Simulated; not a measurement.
These are results of DFT PBE, scalar-relativistic, plane waves, PAW, not measurements. The screen uses 420 eV, coarse Γ-centred meshes (up to 0.6 Å⁻¹ on the start cell), Gaussian smearing of 0.2 eV, tolerances of 0.08 eV/Å and 0.8 GPa and 16 steps at most, with the symmetry of each start kept. No spin polarisation. Energies are free energies per atom, good to about 0.1 eV/atom between metallic cells, end volumes are rough, and groups of ends are read at 0.1 Å.

Two trial cells of In6As, not yet relaxed:

A.

```yaml
crystal:
  lattice:
    - [6.77032, 0.00000, 0.00000]
    - [-3.38516, 5.86327, 0.00000]
    - [0.00000, 0.00000, 5.11881]
  atoms:
    - { symbol: In, position: [0.33333, 0.66667, 0.22348] }
    - { symbol: In, position: [0.66667, 0.33333, 0.77652] }
    - { symbol: In, position: [0.50000, 0.00000, 0.50000] }
    - { symbol: In, position: [0.00000, 0.50000, 0.50000] }
    - { symbol: In, position: [0.50000, 0.50000, 0.50000] }
    - { symbol: In, position: [0.00000, 0.00000, 0.00000] }
    - { symbol: As, position: [0.00000, 0.00000, 0.50000] }
```

B.

```yaml
crystal:
  lattice:
    - [5.60551, 0.00000, 0.00000]
    - [0.00000, 5.60551, 0.00000]
    - [0.00000, 0.00000, 5.60551]
  atoms:
    - { symbol: In, position: [0.18191, 0.50000, 0.50000] }
    - { symbol: In, position: [0.81809, 0.50000, 0.50000] }
    - { symbol: In, position: [0.50000, 0.18191, 0.50000] }
    - { symbol: In, position: [0.50000, 0.81809, 0.50000] }
    - { symbol: In, position: [0.50000, 0.50000, 0.18191] }
    - { symbol: In, position: [0.50000, 0.50000, 0.81809] }
    - { symbol: As, position: [0.50000, 0.50000, 0.50000] }
```

Problem. Which is lower as given, and which after relaxing?

Solution. As given, A is lower by 10.16 eV/atom. Relaxed, A is lower by 0.67 eV/atom, so the order holds. A goes from P-3m1 at 29.0 Å³/atom to P6/mmm at 27.3 Å³/atom and gains 1.01 eV/atom. B goes from Pm-3m at 25.2 Å³/atom to Pm-3m at 78.3 Å³/atom and gains 10.49 eV/atom. The closest pair in A goes from In–In at 2.41 Å to In–As at 3.00 Å. The closest pair in B goes from In–As at 1.78 Å to In–As at 2.66 Å. At the end: counting In atoms around As (those within 1.25 times the shortest such distance or 1.15 times the sum of covalent radii), A has As 8 and B has As 6.

Cost: of two of the runs behind this (PBE cell relaxation; inputs of 7 atoms), the shorter took 93 s of wall time and the longer 96 s, on one thread of Intel Xeon at 2.7 GHz. Launch command: `dft run input.yaml --threads 1 --pin off --max-ram 2560MiB --backend cpu --events-out ev --progress --plain --runs-dir out`. The hosts were shared, and the program was a development build.
